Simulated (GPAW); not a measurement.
C:

```xyz
1
Lattice="4.2552 0.0000 0.0000 0.0000 4.2552 0.0000 0.0000 0.0000 1.2823" Properties=species:S:1:pos:R:3 pbc="T T T"
C     2.1276    2.1276    0.6411
```

The cell was built by a generator and needn't be a form met in nature.

```yaml
Program: GPAW 26.7.0
Task: relaxation of cell and atoms
Functional: PBE
Potentials_or_basis: GPAW PAW data sets (gpaw-data 1.2.1)
Cutoff: 800 eV
Basis: pw
k_mesh: 6 × 6 × 20
Occupations: fermi-dirac, width 0.05 eV
Spin: no spin polarisation
```

At the start: pressure 0.1 GPa; volume 23.22 Å³/atom.

Problem. Where does the relaxation end?

Solution. Over 11 steps the energy falls by 25.3 meV/atom and the volume is 15.01 Å³/atom (-35.4 %); space group P4/mmm (No. 123, to 0.05 Å).

The path:
```csv
step,energy change (eV),largest force (eV/Å),pressure (GPa),volume (Å³)
1,0.0000,0.0000,0.11,23.22
2,-0.0004,0.0000,-0.83,23.23
3,-0.0007,0.0000,-0.59,23.15
4,-0.0019,0.0000,0.25,22.55
5,-0.0047,0.0000,1.63,20.95
6,-0.0081,0.0000,6.55,16.03
7,-0.0156,0.0000,4.98,15.85
8,-0.0202,0.0000,1.11,14.01
9,-0.0216,0.0000,-3.34,16.74
10,-0.0259,0.0000,-0.02,15.44
11,-0.0253,0.0000,0.10,15.01
```

Final structure:
```
C
1.0
     3.41899    0.00000    0.00000
     0.00000    3.41899    0.00000
     0.00000    0.00000    1.28373
C
1
Direct
  0.50000 0.50000 0.50000
```

Caveat: the real-space grid changes only in steps as the cell moves; the volume moved by over 15 % at a fixed basis, so the end points are rough.

Timing: the PBE cell relaxation behind this took 2.6 min of wall time on one thread of Intel Xeon Platinum 8488C (Sapphire Rapids). The host was shared, so the time is rough.
